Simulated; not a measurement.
Input and command of a plane-wave DFT calculation:

```yaml
crystal:
  lattice:
    - [4.179846584, 0.0, 0.0]
    - [-2.089923292, 3.6198533257, 0.0]
    - [0.0, 0.0, 4.4113943222]
  atoms:
    - { symbol: V, position: [0.0, 0.0, 0.5], spin: 2.0 }
    - { symbol: V, position: [0.3333333333, 0.6666666667, 0.0], spin: 2.0 }
    - { symbol: V, position: [0.6666666667, 0.3333333333, 0.0], spin: 2.0 }
    - { symbol: Hg, position: [0.0, 0.0, 0.0] }
basis:
  ecutwfc: 420
kpoints:
  mp_grid: { grid: [6, 6, 4] }
hamiltonian:
  xc: pbe
scf:
  occupations: { method: gaussian, width: 0.1 }
  lower_state_search: "off"
output:
  forces: true
  stress: true
  eigenvalues: true
  populations: true
magnetization:
  spin_polarized: true
```

```bash
dft run input.yaml --threads 1 --pin off --max-ram 2560MiB --backend cpu --events-out ev --progress --plain --runs-dir out
```

Processor: Arm Neoverse V1, 1 thread, on a host shared with other jobs.

Problem. Estimate time, memory and problem size.

Solution. About 120 s on 1 thread of Arm Neoverse V1 (shared host), peak memory 0.55 GiB. It solves 39 bands at 21 k points (the mesh reduced by the symmetry that the task leaves, which can be less than the crystal's) with about 1269 plane waves, in 57 SCF iterations.
